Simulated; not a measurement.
F started on an As site in zincblende BAs, 64 atoms, charge 0

All numbers below come from an electronic-structure code, DFT, PBEsol, PAW, plane waves.

Command:

```sh
dft run in.yaml --threads 8 --pin off --max-ram 118750MiB --runs-dir r --events-out ev --progress --plain --backend cuda --devices 0, --max-vram 170GiB
```

The input less its lattice and atoms:

```yaml
crystal:
  symmetry: { detect: false }
kpoints:
  mp_grid: { grid: [1, 1, 1], shift: [0.25, 0.25, 0.25] }
hamiltonian:
  xc: pbesol
scf:
  occupations: { method: fermi_dirac, width: 0.01 }
relax:
  f_tol: 0.03
  max_steps: 80
  escape_saddle: false
  adjacent_minimum: "off"
output:
  forces: true
  eigenvalues: true
  populations: true
```

Start:

```xyz
64
Lattice="9.5358 0.0000 0.0000 0.0000 9.5358 0.0000 0.0000 0.0000 9.5358" Properties=species:S:1:pos:R:3 pbc="T T T"
B     0.0038    9.5346    9.4818
B     9.5333    0.0271    4.7444
B     9.5117    4.7595    0.0048
B     0.0151    4.7693    4.7671
B     4.7686    0.0072    9.5313
B     4.7660    0.0179    4.7936
B     4.7890    4.7129    9.5310
B     4.7387    4.7597    4.7535
B     2.3797    2.3857    9.4851
B     2.3911    2.3654    4.7753
B     2.3666    7.1598    0.0230
B     2.3823    7.1433    4.7655
B     7.1191    2.3114    0.0043
B     7.1523    2.3868    4.7768
B     7.1582    7.1877    9.5269
B     7.1829    7.1428    4.7512
B     2.3471    9.5183    2.3812
B     2.3788    9.5258    7.1375
B     2.3816    4.7634    2.3739
B     2.3506    4.7627    7.1538
B     7.1513    0.0235    2.3926
B     7.1553    0.0047    7.1407
B     7.1359    4.7615    2.4062
B     7.1812    4.7565    7.1244
B     9.5203    2.3861    2.4319
B     0.0354    2.3844    7.0985
B     9.5308    7.1582    2.3972
B     0.0134    7.1417    7.1310
B     4.7587    2.3862    2.3760
B     4.7784    2.3998    7.0993
B     4.7449    7.1376    2.3880
B     4.7540    7.1748    7.1837
As    1.1596    1.1813    1.1739
As    1.1773    1.1925    5.9511
As    1.2077    5.9870    1.1927
As    1.1843    5.9690    5.9371
As    5.9610    1.2024    1.1801
As    5.9747    1.1882    5.9386
As    5.9547    5.9594    1.2226
As    3.5537    3.5776    1.1747
As    3.5601    3.5843    5.9743
As    3.5667    8.3482    1.1794
As    3.5480    8.3444    5.9827
As    8.3242    3.5774    1.2122
As    8.3463    3.5701    5.9803
As    8.3466    8.3461    1.1556
As    8.3015    8.3477    5.9461
As    3.5729    1.1795    3.5748
As    3.5506    1.1911    8.3606
As    3.5649    5.9182    3.5835
As    3.6015    5.9436    8.3396
As    8.3242    1.1951    3.5761
As    8.3307    1.1723    8.3516
As    8.3628    5.9527    3.5522
As    8.3840    5.9869    8.3360
As    1.1719    3.6027    3.5963
As    1.2100    3.5809    8.3262
As    1.2042    8.3494    3.5706
As    1.1645    8.3287    8.3367
As    5.9621    3.6031    3.6138
As    5.9694    3.5920    8.3523
As    5.9720    8.3544    3.5542
As    5.9712    8.3094    8.3731
F     5.9867    5.9592    5.9727
```

Steps:

```tsv
step	energy less the first (eV)	largest force component (eV/Å)
start	0.000	1.176
1	-0.649	0.518
2	-0.908	0.609
3	-1.239	1.275
4	-1.703	1.015
5	-1.915	0.195
6	-1.921	0.062
7	-1.922	0.003
```

A structure on the way, about -0.91 eV from the start:

```xyz
64
Lattice="9.5358 0.0000 0.0000 0.0000 9.5358 0.0000 0.0000 0.0000 9.5358" Properties=species:S:1:pos:R:3 pbc="T T T"
B     9.5300    0.0022    0.0004
B     9.5341    0.0011    4.7718
B     9.5329    4.7737    9.5342
B     9.5287    4.7682    4.7623
B     4.7676    0.0049    0.0016
B     4.7632    9.5319    4.7642
B     4.7627    4.7720    9.5282
B     4.7184    4.7114    4.7149
B     2.3800    2.3883    0.0047
B     2.3878    2.3939    4.7671
B     2.3821    7.1569    9.5333
B     2.3756    7.1557    4.7689
B     7.1497    2.3927    9.5302
B     7.1495    2.3806    4.7648
B     7.1458    7.1505    9.5309
B     7.1878    7.1860    4.7026
B     2.3843    0.0035    2.3853
B     2.3804    9.5353    7.1552
B     2.3888    4.7708    2.3899
B     2.3776    4.7701    7.1513
B     7.1526    9.5317    2.3855
B     7.1449    9.5333    7.1494
B     7.1507    4.7714    2.3752
B     7.1843    4.7079    7.1808
B     0.0000    2.3877    2.3816
B     9.5241    2.3903    7.1569
B     9.5269    7.1548    2.3846
B     9.5285    7.1516    7.1488
B     4.7653    2.3949    2.3892
B     4.7648    2.3798    7.1525
B     4.7664    7.1549    2.3793
B     4.6935    7.1995    7.1985
As    1.1923    1.1967    1.1935
As    1.1961    1.2024    5.9654
As    1.1927    5.9661    1.1987
As    1.1869    5.9599    5.9603
As    5.9621    1.2013    1.2004
As    5.9585    1.1909    5.9584
As    5.9567    5.9636    1.1853
As    3.5803    3.5840    1.1948
As    3.5892    3.5931    5.9742
As    3.5785    8.3490    1.1930
As    3.5835    8.3345    5.9538
As    8.3445    3.5805    1.1905
As    8.3285    3.5894    5.9444
As    8.3388    8.3428    1.1915
As    8.3300    8.3331    5.9574
As    3.5784    1.1978    3.5799
As    3.5770    1.1972    8.3442
As    3.5898    5.9797    3.5926
As    3.5797    5.9574    8.3315
As    8.3449    1.1933    3.5799
As    8.3379    1.1965    8.3389
As    8.3274    5.9527    3.5851
As    8.3256    5.9615    8.3281
As    1.1973    3.5805    3.5788
As    1.1861    3.5829    8.3464
As    1.1873    8.3482    3.5799
As    1.1900    8.3435    8.3417
As    5.9757    3.5925    3.5872
As    5.9495    3.5889    8.3239
As    5.9519    8.3305    3.5895
As    5.9542    8.3376    8.3311
F     5.9530    5.7516    5.8385
```

End:

```xyz
64
Lattice="9.5358 0.0000 0.0000 0.0000 9.5358 0.0000 0.0000 0.0000 9.5358" Properties=species:S:1:pos:R:3 pbc="T T T"
B     0.0010    0.0032    0.0013
B     0.0109    0.0131    4.7771
B     0.0110    4.7789    0.0113
B     0.0007    4.7712    4.7693
B     4.7769    0.0130    0.0111
B     4.7687    0.0032    4.7691
B     4.7688    4.7711    0.0012
B     4.7419    4.7440    4.7423
B     2.3830    2.3853    9.5306
B     2.3758    2.3780    4.7607
B     2.3905    7.1532    0.0029
B     2.3855    7.1456    4.7638
B     7.1510    2.3924    0.0030
B     7.1432    2.3880    4.7638
B     7.1553    7.1575    0.0119
B     7.2837    7.2865    4.6696
B     2.3830    9.5325    2.3833
B     2.3904    0.0047    7.1514
B     2.3762    4.7626    2.3765
B     2.3856    4.7658    7.1437
B     7.1510    0.0048    2.3906
B     7.1553    0.0138    7.1556
B     7.1432    4.7658    2.3861
B     7.2842    4.6710    7.2848
B     9.5303    2.3853    2.3834
B     0.0027    2.3925    7.1514
B     0.0027    7.1532    2.3907
B     0.0114    7.1576    7.1557
B     4.7606    2.3778    2.3759
B     4.7634    2.3881    7.1435
B     4.7634    7.1455    2.3860
B     4.6695    7.2863    7.2841
As    1.1937    1.1959    1.1940
As    1.1994    1.2015    5.9640
As    1.1996    5.9659    1.1998
As    1.1949    5.9639    5.9619
As    5.9636    1.2014    1.1996
As    5.9615    1.1973    5.9619
As    5.9615    5.9638    1.1954
As    3.5750    3.5771    1.1896
As    3.5594    3.5619    5.9496
As    3.5869    8.3478    1.1930
As    3.5936    8.3340    5.9512
As    8.3455    3.5891    1.1932
As    8.3317    3.5958    5.9514
As    8.3462    8.3482    1.2036
As    8.3528    8.3552    5.9798
As    3.5749    1.1915    3.5751
As    3.5870    1.1950    8.3459
As    3.5598    5.9517    3.5603
As    3.5938    5.9532    8.3319
As    8.3455    1.1951    3.5873
As    8.3461    1.2055    8.3464
As    8.3316    5.9534    3.5940
As    8.3528    5.9817    8.3532
As    1.1892    3.5772    3.5753
As    1.1929    3.5891    8.3459
As    1.1928    8.3478    3.5872
As    1.2033    8.3482    8.3465
As    5.9490    3.5618    3.5598
As    5.9508    3.5957    8.3322
As    5.9508    8.3341    3.5938
As    5.9795    8.3552    8.3533
F     5.5529    5.5529    5.5525
```

The calculation finished and met its thresholds.

Time: 5.3 s of wall time on one NVIDIA GB200 with 8 processor threads, on a host shared with other runs; peak host memory 1.9 GiB.

(1) How much energy did the relaxation gain, and which atom moved most?

The one k point has no symmetry partners, which can distort the end along one axis.

Answers

(1) 1.92 eV in 7 steps, from a start with small random displacements; atom 64 (F) moved 0.73 Å, the median atom 0.03 Å (drift of the whole cell removed).
